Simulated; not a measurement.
Level of theory: DFT PBE, scalar-relativistic, plane waves, PAW. Settings: cutoff 420 eV, Γ-centred meshes spaced at most about 0.3 Å⁻¹, and about 0.25 Å⁻¹ or finer for metals (2π included), Gaussian smearing. No spin polarisation.

Each guess is relaxed in cell and atoms at zero pressure, on a coarse mesh first where it starts far from rest and then on a converged one. The steps can't lower the symmetry of the start, but it can rise. Energies are static (0 K, no zero-point motion).

Two unrelaxed guesses for ScSiTe₃:

A.

```
Sc Si Te
1.0
     5.23143    0.00000    0.00000
     0.00000    5.23143    0.00000
     0.00000    0.00000    5.23143
Sc Si Te
1 1 3
Direct
  0.50000 0.50000 0.50000
  0.00000 0.00000 0.00000
  0.50000 0.00000 0.00000
  0.00000 0.00000 0.50000
  0.00000 0.50000 0.00000
```

B.

```
Sc Si Te
1.0
     5.03257    0.00000    0.00000
     0.00000    5.03257    0.00000
     0.00000    0.00000    5.03257
Sc Si Te
1 1 3
Direct
  0.00000 0.00000 0.00000
  0.50000 0.50000 0.50000
  0.00000 0.50000 0.50000
  0.50000 0.00000 0.50000
  0.50000 0.50000 0.00000
```

Problem. Do they relax into the same structure? If not, which is lower?

Solution. Yes. Both fall into one structure. A: Pm-3m at 28.6 Å³/atom → Pm-3m (cubic perovskite type) at 28.8 Å³/atom; B: Pm-3m at 25.5 Å³/atom → Pm-3m (cubic perovskite type) at 28.8 Å³/atom. Conventional cell: a = 5.240 Å. Sc is surrounded by 12 Te at 3.71 Å; Si is surrounded by 6 Te at 2.62 Å; Te has 2 Si at 2.62 Å, 4 Sc at 3.71 Å and 8 Te at 3.71 Å.

```
CELL_PARAMETERS angstrom
5.23970 0.00000 0.00000
0.00000 5.23970 0.00000
0.00000 0.00000 5.23970
ATOMIC_POSITIONS crystal
Sc 0.00000 0.00000 0.00000
Si 0.50000 0.50000 0.50000
Te 0.00000 0.50000 0.50000
Te 0.50000 0.00000 0.50000
Te 0.50000 0.50000 0.00000
```

Ends held by symmetry can be saddle points. This end isn't the lowest form computed: that has space group P4mm (No. 99) and lies 0.30 eV/atom below it. Even the lowest of the cells shown lies +0.11 eV/atom against the elements. Spin–orbit coupling, which can matter for Te, is left out. Some candidate types were left out of the draw beforehand, so a known form may be missing.
